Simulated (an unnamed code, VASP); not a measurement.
## Cross-check of Si28C27 (start site: Si_i (6-fold void)) between VASP and the unnamed code

Wanted: the spread between two codes on one cell, functional and k mesh. The cell is taken from a series of runs on this material, whose earlier steps may have relaxed, scaled, displaced or heated it; both programs get it as it stands.

Program: the unnamed code. Level of theory: plane waves, with VASP 6.6.1 beside it; PBE. Results are calculated unless marked as measured.

## Step 1: Set-up

The cell holds 55 atoms: 28 Si and 27 C. Its edges and angles: a = 9.290 Å, b = 9.290 Å, c = 9.290 Å, α = 60.0°, β = 60.0°, γ = 60.0°. It derives from SiC (SiC (F-43m)). Nearest the centre at fractional (0.208, 0.208, 0.708): Si28 at 0.90 Å, C34 at 1.78 Å, Si6 at 1.80 Å, C31 at 1.90 Å, C40 at 1.92 Å, Si12 at 1.98 Å, Si15 at 2.69 Å, Si14 at 2.79 Å.

As a file:

```xyz
55
Lattice="0.0000 6.5691 6.5691 6.5691 0.0000 6.5691 6.5691 6.5691 0.0000" Properties=species:S:1:pos:R:3 pbc="T T T"
Si    6.5456    6.5795   13.0879
Si    8.7504    8.7366   13.1134
Si   10.9572   10.9296   13.0903
Si    2.1793    0.0270    2.1609
Si    4.3649    8.7366    8.7279
Si    6.4798    4.3876    2.1516
Si    4.3904    6.5795   10.9327
Si    6.5576    8.7504   10.9207
Si    8.7576    4.3876    4.4295
Si    6.5407    2.2217    8.7045
Si    8.7272    4.3605    8.7511
Si   10.8256    6.5916    8.6194
Si    2.2047    2.2217    4.3687
Si    4.3576    4.3875    4.2737
Si    7.3058    6.1410    5.1000
Si    4.3804    2.2537    6.5288
Si    6.6354    4.3876    6.5515
Si    8.8589    6.5915    6.6528
Si    6.5576    4.3775   10.9207
Si    8.7249    6.5796   10.9087
Si   10.9105    8.7909   10.9038
Si    2.1738    4.4074    6.5368
Si    4.3669    6.5961    6.5424
Si    6.5746    8.7908    6.5678
Si    4.3724    4.4074    8.7354
Si    6.5696    6.5795    8.7534
Si    8.7349    8.8228    8.7433
Si    5.8092    6.1409    3.6033
C     1.0694    1.0911    1.0728
C     3.2731    3.2748    1.0670
C     5.4366    5.4924    1.0102
C     3.2673    1.0911    3.2708
C     5.4522    3.2465    3.2461
C     7.6380    5.4868    3.2712
C     5.4595    1.1228    5.4497
C     7.6631    3.2465    5.4571
C     9.8990    5.4924    5.4726
C     1.0692    3.2610    3.2709
C     3.2164    5.4925    3.2305
C     5.3170    7.7697    3.1110
C     3.2836    3.3408    5.4360
C     5.4770    5.4867    5.4321
C     7.7983    7.7697    5.5924
C     5.4731    3.3407    7.6257
C     7.6787    5.4924    7.6929
C     9.8422    7.7706    7.6361
C     1.0743    5.4882    5.4373
C     3.2788    7.6602    5.4325
C     5.4769    9.8301    5.4323
C     3.2731    5.4962    7.6362
C     5.4768    7.6602    7.6304
C     7.6421    9.9098    7.6466
C     5.4719    5.4881    9.8350
C     7.6558    7.6919    9.8225
C     9.8317    9.9098    9.8362
```

## Step 2: unnamed code: single point, PBE

The unnamed code runs on its PAW soft_1 files.

With cell and atoms fixed, the geometry can't cause a difference; cores, projectors, grids and the points listed under the comparison can.

The input, input.yaml:

```yaml
crystal:
  lattice:
    - [0.0, 6.56908479, 6.56908479]
    - [6.56908479, 0.0, 6.56908479]
    - [6.56908479, 6.56908479, 0.0]
  atoms:
    - { symbol: Si, position: [-0.00125037141, -0.00640792973, 0.00284030578] }
    - { symbol: C, position: [0.0833084355, 0.0800004127, 0.08279036192] }
    - { symbol: Si, position: [-0.00292986117, -0.00083336051, 0.33289042949] }
    - { symbol: C, position: [0.08134186281, 0.08109188442, 0.41716859701] }
    - { symbol: Si, position: [-0.00574200403, -0.00155081651, 0.66954284729] }
    - { symbol: C_f, position: [0.08113893903, 0.07264202377, 0.7549641659] }
    - { symbol: Si, position: [0.00065563905, 0.32828971131, 0.00345982031] }
    - { symbol: C, position: [0.08331586786, 0.41458897862, 0.08278671892] }
    - { symbol: Si, position: [-0.00293445737, 0.33156668255, 0.33288914924] }
    - { symbol: C, position: [0.07919121999, 0.41495101096, 0.41502227466] }
    - { symbol: Si_e, position: [0.00451698165, 0.32300982478, 0.6633933368] }
    - { symbol: C_d, position: [0.08524066908, 0.41272651749, 0.7499991525] }
    - { symbol: Si, position: [-0.00124258106, 0.6655054939, 0.00283121419] }
    - { symbol: C, position: [0.08471701847, 0.7448825829, 0.08620470485] }
    - { symbol: Si, position: [-0.00187964046, 0.6643110517, 0.33394294143] }
    - { symbol: C, position: [0.07919474152, 0.75152670721, 0.41501282826] }
    - { symbol: Si, position: [0.00452446389, 0.66977045774, 0.66338548463] }
    - { symbol: C, position: [0.08113901087, 0.75194839351, 0.75496256074] }
    - { symbol: Si, position: [0.33380482369, -0.00873518992, 0.00440691661] }
    - { symbol: C, position: [0.41578856122, 0.08213970646, 0.08062699034] }
    - { symbol: Si, position: [0.33371495982, -0.00155609049, 0.33008019556] }
    - { symbol: C, position: [0.41913312744, 0.07263952837, 0.41698343331] }
    - { symbol: Si_g, position: [0.33378763184, -0.02167591411, 0.66963254028] }
    - { symbol: C, position: [0.42347284208, 0.05010209376, 0.75929044139] }
    - { symbol: Si, position: [0.33381464678, 0.33121998503, 0.00439271561] }
    - { symbol: C, position: [0.41811240983, 0.40940603098, 0.0904440609] }
    - { symbol: Si, position: [0.32756727056, 0.32301571193, 0.34034147871] }
    - { symbol: C, position: [0.41420142535, 0.41272478886, 0.42102511421] }
    - { symbol: Si, position: [0.2995269249, 0.47683108557, 0.63531269599] }
    - { symbol: C, position: [0.42348522987, 0.42783621435, 0.75928239161] }
    - { symbol: Si, position: [0.33506682272, 0.65880014769, 0.00801587611] }
    - { symbol: C, position: [0.41811162748, 0.74272977681, 0.09043454585] }
    - { symbol: Si, position: [0.32757173485, 0.66975805677, 0.34033831011] }
    - { symbol: C, position: [0.41913664859, 0.75194042369, 0.41696685449] }
    - { symbol: Si, position: [0.33378850259, 0.67895092045, 0.66962122004] }
    - { symbol: C, position: [0.42353500127, 0.73889104877, 0.75936563018] }
    - { symbol: Si, position: [0.66528382774, -0.0028464241, 0.00110026137] }
    - { symbol: C, position: [0.74981379885, 0.07789410137, 0.08563835851] }
    - { symbol: Si, position: [0.66701569461, -0.00640703832, 0.33457863514] }
    - { symbol: C, position: [0.7469715142, 0.08000284896, 0.41912647576] }
    - { symbol: Si, position: [0.66859447643, -0.00873576582, 0.66962115246] }
    - { symbol: C, position: [0.74481235378, 0.08213841133, 0.75160720554] }
    - { symbol: Si, position: [0.66755879338, 0.32752823396, 0.00337864352] }
    - { symbol: C, position: [0.75043578519, 0.41200519221, 0.08624633878] }
    - { symbol: Si, position: [0.66764217228, 0.32829374063, 0.33646605418] }
    - { symbol: C, position: [0.74696997839, 0.41459260713, 0.41912717504] }
    - { symbol: Si, position: [0.66859325552, 0.33121599536, 0.66962036674] }
    - { symbol: C, position: [0.75461514875, 0.40941229282, 0.75393445798] }
    - { symbol: Si, position: [0.66755777838, 0.66222407549, 0.00337645459] }
    - { symbol: C_b, position: [0.74981794046, 0.74734346275, 0.08563203487] }
    - { symbol: Si_a, position: [0.66701565657, 0.6655047042, 0.33457548169] }
    - { symbol: C, position: [0.75037638662, 0.74488140549, 0.42054880579] }
    - { symbol: Si, position: [0.6721786567, 0.6588038186, 0.67089898094] }
    - { symbol: C, position: [0.75461750144, 0.74272854475, 0.75392666615] }
    - { symbol: Si_c, position: [0.29950870039, 0.24902106003, 0.63530515048] }
basis:
  ecutwfc: 420
  xc_grid: 2
hamiltonian:
  xc: pbe
  pseudopotentials: { kind: paw, paw: { folder: soft_1 } }
kpoints:
  mp_grid: { grid: [1, 1, 1] }
scf:
  occupations: { method: fermi_dirac, width: 0.01 }
  max_iter: 60
output:
  forces: true
  eigenvalues: true
  core_levels:
    shells:
      Si_a: "2p"
      C_b: "1s"
      Si_c: "2p"
      C_d: "1s"
      Si_e: "2p"
      C_f: "1s"
      Si_g: "2p"
    eps_inf: 7.06
```

Run with:

```sh
> dft run input.yaml --threads 4 --pin off --max-ram 7536MiB --backend cpu --events-out ev --progress --plain --runs-dir out
```

Numbers of over 12 decimals in the logs are rounded to 6 here.

Output:

```text
Engine: dft, aarch64-unknown-linux-gnu
Pseudopotentials: kind: paw
Pseudopotential: Si, paw, valence charge 4, recommended cutoff 420 eV (normal), soft_1/Si.paw
Pseudopotential: C, paw, valence charge 4, recommended cutoff 420 eV (normal), soft_1/C.paw
Functional definition: PBE
  parameter kappa = 0.804
  parameter beta = 0.066725
  exchange = pbe_x(kappa = kappa, mu = beta*pi^2/3)
  correlation = pbe_c(beta = beta)
Crystal: 55 atoms, lattice volume = 566.950 Å³
Basis set: ecut = 420 eV, 11017 PW (Γ), exchange–correlation on 128×128×128 points (8 copies of the dense FFT grid, shifted against one another)
Bands: 165, of which v1, the nominal top of the filled ones, is band 110 counted from 1 (109 counted from 0)
Symmetry: 1 space group operations
Space group: P1 (ITA 1), of the structure as read, at distance tolerance 8.3e-5 Å
k-points: 1
Non-local potential: Si, projectors of the file, l = 0: 2, l = 1: 2, l = 2: 1
Non-local potential: C, projectors of the file, l = 0: 2, l = 1: 2, l = 2: 1
PAW form: soft (Blöchl's): semilocal exchange-correlation on the pseudo side does not see the compensation charge
PAW one-centre angular grid: Si, 110 points (default); XC on 64 Gauss nodes
PAW one-centre angular grid: C, 110 points (default); XC on 64 Gauss nodes
Initial density: superposition of atomic densities (chi_scale 0.1, normalization cell, long waves kept (reshape's long-wave potential 0.07 eV rms))
Initial wavefunctions: pseudopotential atomic-orbital guess
Functional: x = pbe(κ = 0.804, μ = 0.219515), c = pbe(β = 0.066725)
SCF iter   1: F=—  HF=-24611.730772 eV  |F-HF|=—  |Δ(HF+E_count)|=         —  Δρ=1.41e-1  dr2=1.40e2  ethr=3.10e-3  ⟨swp⟩=6.0  Hψ=761  notcnv=0  defer=24
preconditioner: auto → Resta (q_TF=auto, 2.330 Å⁻¹)  ε∞=4.5  [insulator: Δε(μ)=2.344 eV  Ē_g=12.407 eV  σ=0.010 eV  W_gap=1.00  n_scr=112 (ndim 8)  ℏωp=23.1 eV  f_vac=0.000  D(μ)=0.00/eV (n_scr^D=0)  ε∞_Penn≈4.5]
SCF iter   2: F=—  HF=-24570.785335 eV  |F-HF|=—  |Δ(HF+E_count)|=    4.09e1  Δρ=4.94e-2  dr2=1.35e1  ethr=3.10e-3  ⟨swp⟩=3.0  Hψ=356  notcnv=0  defer=50
SCF iter   3: F=—  HF=-24567.750952 eV  |F-HF|=—  |Δ(HF+E_count)|=    3.03e0  Δρ=1.91e-2  dr2=1.44e0  ethr=3.10e-3  ⟨swp⟩=3.0  Hψ=261  notcnv=0  defer=50
SCF iter   4: F=—  HF=-24567.703485 eV  |F-HF|=—  |Δ(HF+E_count)|=   4.75e-2  Δρ=2.12e-3  dr2=3.13e-2  ethr=6.53e-4  ⟨swp⟩=3.0  Hψ=229  notcnv=0  defer=50
SCF iter   5: F=—  HF=-24567.716667 eV  |F-HF|=—  |Δ(HF+E_count)|=   1.32e-2  Δρ=8.02e-4  dr2=3.29e-3  ethr=1.42e-5  ⟨swp⟩=4.0  Hψ=236  notcnv=0  defer=50
SCF iter   6: F=—  HF=-24567.719527 eV  |F-HF|=—  |Δ(HF+E_count)|=   2.86e-3  Δρ=2.73e-4  dr2=5.35e-4  ethr=1.49e-6  ⟨swp⟩=2.0  Hψ=230  notcnv=0  defer=50
SCF iter   7: F=—  HF=-24567.719460 eV  |F-HF|=—  |Δ(HF+E_count)|=   6.66e-5  Δρ=5.44e-5  dr2=1.28e-5  ethr=2.43e-7  ⟨swp⟩=2.0  Hψ=225  notcnv=0  defer=50
SCF iter   8: F=—  HF=-24567.719932 eV  |F-HF|=—  |Δ(HF+E_count)|=   4.72e-4  Δρ=8.48e-6  dr2=5.14e-7  ethr=5.84e-9  ⟨swp⟩=2.0  Hψ=275  notcnv=0  defer=50
SCF iter   9: F=-24567.719933 eV  HF=-24567.719933 eV  |F-HF|=2.40e-10  |Δ(HF+E_count)|=   2.28e-7  Δρ=3.27e-6  dr2=7.11e-8  ethr=4.55e-11  ⟨swp⟩=18.0  Hψ=1325  notcnv=0
SCF 1 converged in 9 iterations: F = -24567.719933 eV  dr2 = 7.11e-8
  greatest PAW one-centre occupation: 0.668 electrons in one spin orbital (limit 2), on the Si atom at site 54 (counted from 0), in its partial waves of l = 0
── core hole 1/7: 1s of C_f 5 ──
── 1s of C_f 5: 270.800 eV over the cell without the hole, in 12 iterations ──
── core hole 2/7: 2p of Si_e 10 ──
── 2p of Si_e 10: 89.337 eV over the cell without the hole, in 10 iterations ──
── core hole 3/7: 1s of C_d 11 ──
── 1s of C_d 11: 271.728 eV over the cell without the hole, in 12 iterations ──
── core hole 4/7: 2p of Si_g 22 ──
── 2p of Si_g 22: 89.262 eV over the cell without the hole, in 10 iterations ──
── core hole 5/7: 1s of C_b 49 ──
── 1s of C_b 49: 270.752 eV over the cell without the hole, in 12 iterations ──
── core hole 6/7: 2p of Si_a 50 ──
── 2p of Si_a 50: 89.268 eV over the cell without the hole, in 10 iterations ──
── core hole 7/7: 2p of Si_c 54 ──
── 2p of Si_c 54: 88.723 eV over the cell without the hole, in 10 iterations ──
SCF converged after 9 iterations
Free energy (F): -24567.719933 eV
Harris-Foulkes:  -24567.719933 eV  (|F-HF|=2.40e-10)
Internal energy: -24567.719933 eV  (E = F + TS)
E sigma→0 (E₀):  -24567.719933 eV
Fermi energy:    11.274687 eV
--- Per-component energies (eV) ---
  E_band       = 848.598681
  E_kinetic    = 3700.802471
  E_local      = -2628.808342  (includes V_loc(G=0)·N_el)
  E_nonlocal   = 1231.407099
  E_hartree    = 898.172088
  E_xc         = -2915.301291
  E_vxc        = -2990.797362  (∫ρ·V_xc dr)
  E_paw        = -17030.766620  (= ΣΔE_a)
  E_vpaw       = -260.347856  (= ΣTr[D̂ρ^β])
  E_aug_tail   = 0.001441  (compensation charges beyond the density's cutoff)
  E_ewald      = -7823.226779
  E_smearing   = -0.000000  (= −TS)
  E_closure    = 0.000000  (closes the sum)
  Σ components = -24567.719933   (vs F -24567.719933, Δ=0.00e0)
--- Forces (eV/Å), atoms counted from 1 ---
  atom   1  Si       0.00073929     0.00233831     0.00044860
  atom   2  C        0.00015026    -0.00086594     0.00054521
  atom   3  Si      -0.00084911     0.00000855    -0.00056841
  atom   4  C       -0.00032076     0.00135489    -0.00003567
  atom   5  Si      -0.00047289    -0.00454135    -0.00043077
  atom   6  C_f      0.00104910     0.00091698     0.00127027
  atom   7  Si      -0.00022448     0.00108433    -0.00031551
  atom   8  C       -0.00033330    -0.00121082     0.00011010
  atom   9  Si       0.00023440     0.00095434     0.00147916
  atom  10  C       -0.00107922    -0.00142913    -0.00025303
  atom  11  Si_e     0.00010866    -0.00262440     0.00132739
  atom  12  C_d     -0.00018286     0.00148026     0.00034408
  atom  13  Si       0.00074333     0.00228297    -0.00137392
  atom  14  C       -0.00102753    -0.00056414     0.00081941
  atom  15  Si       0.00084126     0.00183521    -0.00068472
  atom  16  C        0.00038315    -0.00043780     0.00080473
  atom  17  Si      -0.00126640    -0.00236891    -0.00023335
  atom  18  C       -0.00191662     0.00020114    -0.00019574
  atom  19  Si      -0.00075288    -0.00167444     0.00026007
  atom  20  C        0.00008411     0.00053916    -0.00028976
  atom  21  Si       0.00057817    -0.00289323     0.00139773
  atom  22  C       -0.00071430    -0.00099635     0.00089086
  atom  23  Si_g     0.00078029     0.00330649     0.00233597
  atom  24  C        0.00004779     0.00146717     0.00026142
  atom  25  Si       0.00070218    -0.00036933    -0.00083116
  atom  26  C       -0.00002946    -0.00020367     0.00027951
  atom  27  Si      -0.00123113    -0.00326627    -0.00191136
  atom  28  C        0.00276863     0.00240665    -0.00142181
[...]
atom  45  Si      -0.00192003     0.00191214     0.00082529
  atom  46  C       -0.00031358    -0.00104833    -0.00068615
  atom  47  Si       0.00083485    -0.00101756    -0.00004581
  atom  48  C       -0.00041043     0.00104725     0.00021523
  atom  49  Si      -0.00044503    -0.00051313     0.00031271
  atom  50  C_b     -0.00002775    -0.00030037    -0.00062495
  atom  51  Si_a     0.00006531     0.00133138     0.00040629
  atom  52  C        0.00021322    -0.00095380    -0.00031947
  atom  53  Si      -0.00181611     0.00039720     0.00242870
  atom  54  C        0.00035362     0.00138105     0.00042114
  atom  55  Si_c    -0.00019050     0.00291911    -0.00173481
  max |Σ_I F_I| component: 1.31e-4 eV/Å
--- Band table (eV) ---
  k-point 0: bands = [... 106 lower, 9.6449, 9.7545, 10.1312, 10.4969, 12.0524, 12.1894, 12.1930, 12.4476, ... 51 higher]
--- Core levels from the valence top (the input states a gap; a hole's nearest image at 9.3 Å) ---
  the holes have spin, beside a run without
  atom         alike  shell      binding/eV   shift/eV difference/eV images/eV   SCF
  C_f 5            1     1s         281.646     +0.000       270.800    +0.356    12
  Si_e 10          1     2p         100.187     +0.586        89.337    +0.356    10
  C_d 11           1     1s         282.559     +0.913       271.728    +0.356    12
  Si_g 22          1     2p         100.129     +0.528        89.262    +0.356    10
  C_b 49           1     1s         281.606     -0.040       270.752    +0.356    12
  Si_a 50          1     2p         100.128     +0.526        89.268    +0.356    10
  Si_c 54          1     2p          99.602     +0.000        88.723    +0.356    10
  the dataset of C_f with a 1s hole: scattering error 0.005 eV (0.001 eV in the local channel); free atom: scalar-relativistic, large and small components
  the dataset of Si_e with a 2p hole: scattering error 0.001 eV (0.001 eV in the local channel); free atom: scalar-relativistic, large and small components
  the two lines of Si_e's 2p: 2p1/2 +0.408 eV and 2p3/2 -0.204 eV off its levels, 1 : 2 in strength
  the dataset of C_d with a 1s hole: scattering error 0.005 eV (0.001 eV in the local channel); free atom: scalar-relativistic, large and small components
  the dataset of Si_g with a 2p hole: scattering error 0.001 eV (0.001 eV in the local channel); free atom: scalar-relativistic, large and small components
  the two lines of Si_g's 2p: 2p1/2 +0.408 eV and 2p3/2 -0.204 eV off its levels, 1 : 2 in strength
  the dataset of C_b with a 1s hole: scattering error 0.005 eV (0.001 eV in the local channel); free atom: scalar-relativistic, large and small components
  the dataset of Si_a with a 2p hole: scattering error 0.001 eV (0.001 eV in the local channel); free atom: scalar-relativistic, large and small components
  the two lines of Si_a's 2p: 2p1/2 +0.408 eV and 2p3/2 -0.204 eV off its levels, 1 : 2 in strength
  the dataset of Si_c with a 2p hole: scattering error 0.001 eV (0.001 eV in the local channel); free atom: scalar-relativistic, large and small components
  the two lines of Si_c's 2p: 2p1/2 +0.408 eV and 2p3/2 -0.204 eV off its levels, 1 : 2 in strength
  Si_e 10 2p: no_plateau
  C_d 11 1s: no_plateau
  Si_g 22 2p: no_plateau
  C_b 49 1s: no_plateau
  Si_a 50 2p: no_plateau
  the highest filled level without a hole stands at 10.4969 eV, at the point (0.0000, 0.0000, 0.0000)
  C_f 5 1s: the alignment adds -0.0064 eV (standard deviation 0.0396 over 19 far atoms)
  Si_e 10 2p: the alignment adds -0.0023 eV (standard deviation 0.0458 over 19 far atoms)
  C_d 11 1s: the alignment adds -0.0215 eV (standard deviation 0.0340 over 19 far atoms)
  Si_g 22 2p: the alignment adds +0.0147 eV (standard deviation 0.0468 over 18 far atoms)
  C_b 49 1s: the alignment adds +0.0012 eV (standard deviation 0.0477 over 20 far atoms)
  Si_a 50 2p: the alignment adds +0.0068 eV (standard deviation 0.0516 over 20 far atoms)
  Si_c 54 2p: the alignment adds +0.0260 eV (standard deviation 0.0176 over 13 far atoms)
  a level is its difference with the images' term at an eps_inf of 7.06, the alignment and the highest filled level
```

Wall time 45 s (4 threads of Arm Neoverse V2, shared host); peak memory 0.94 GiB.

The column dr2 measures how far the density is from self-consistency, as an energy; F and HF (Harris–Foulkes) agree once it is small.

[end of part 1 of 2]

[Lines on the potential files, build, host, timing and source positions are cut from VASP's logs without a mark.]

[Logs are printed without paths, hosts, clocks, repeated set-up lines and the standing remarks that a program may print on its own settings, such as how far it seeks lower states.]

[Hosts, paths, dates, database ids (printed as entryN), source tags and the programs' standing remarks are cut or masked in the printed files.]

[VASP runs that did not converge can be left out without a line of their own.]
